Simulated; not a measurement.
A small benchmark: dipole moment

8 molecules of light elements (H to F); the dipole moment in D, computed less measured. Shapes, held fixed at every level: PBE0-D4/def2-TZVP. No vibrational averaging. Dipoles are compared by magnitude; molecules under 1 D, whose direction can flip, are left out. Programs: an electronic-structure code. Measured values: NIST CCCBDB.

Levels: A = PBE-D4/def2-TZVPP; B = r2SCAN-D4/def2-TZVPP; C = wB97M-V/def2-TZVPP.

| molecule | measured | A | B | C |
| --- | --- | --- | --- | --- |
| HCN (SMILES C#N) | 2.98 | -0.06 | +0.04 | +0.06 |
| NH3 (ammonia) | 1.47 | +0.10 | +0.12 | +0.14 |
| CH3F (fluoromethane) | 1.85 | -0.18 | -0.12 | -0.07 |
| CHF3 (trifluoromethane) | 1.65 | -0.22 | -0.15 | -0.09 |
| C2H3N (acetonitrile) | 3.92 | +0.02 | +0.13 | +0.08 |
| CH4O (SMILES CO) | 1.70 | -0.14 | -0.10 | -0.06 |
| C2H4F2 (1,1-difluoroethane) | 2.27 | -0.22 | -0.13 | -0.08 |
| C2H7N (dimethylamine) | 1.03 | -0.16 | -0.13 | -0.07 |

(1) Which level does best on this set, which worst, and which err to one side?

Answers

(1) 
| level | kind | mean error | mean absolute error | worst case |
| --- | --- | --- | --- | --- |
| PBE-D4/def2-TZVPP | GGA | -0.107 | 0.138 | CHF3 |
| r2SCAN-D4/def2-TZVPP | meta-GGA | -0.043 | 0.115 | CHF3 |
| wB97M-V/def2-TZVPP | range-separated hybrid | -0.011 | 0.081 | NH3 |

On this set wB97M-V/def2-TZVPP has the smallest mean absolute error and PBE-D4/def2-TZVPP the largest. PBE-D4/def2-TZVPP is too low in 6 of 8. The smallest two are near a tie. The largest two are near a tie. The set is small.

Wall-clock times with 3 to 10 atoms in the input: PBE-D4/def2-TZVPP single point (8 runs), 0.35 to 2.3 s each; r2SCAN-D4/def2-TZVPP single point (8 runs), 0.6 to 4.1 s each; wB97M-V/def2-TZVPP single point (8 runs), 0.95 to 9 s each; PBE0-D4/def2-TZVP vibrational analysis (8 runs), 3.6 to 87 s each. They ran on 2 to 4 threads of various AMD EPYC, Arm Neoverse and Intel Xeon processors (where recorded). Each time covers all that its run computed. Some hosts were shared, and the program was a development build.
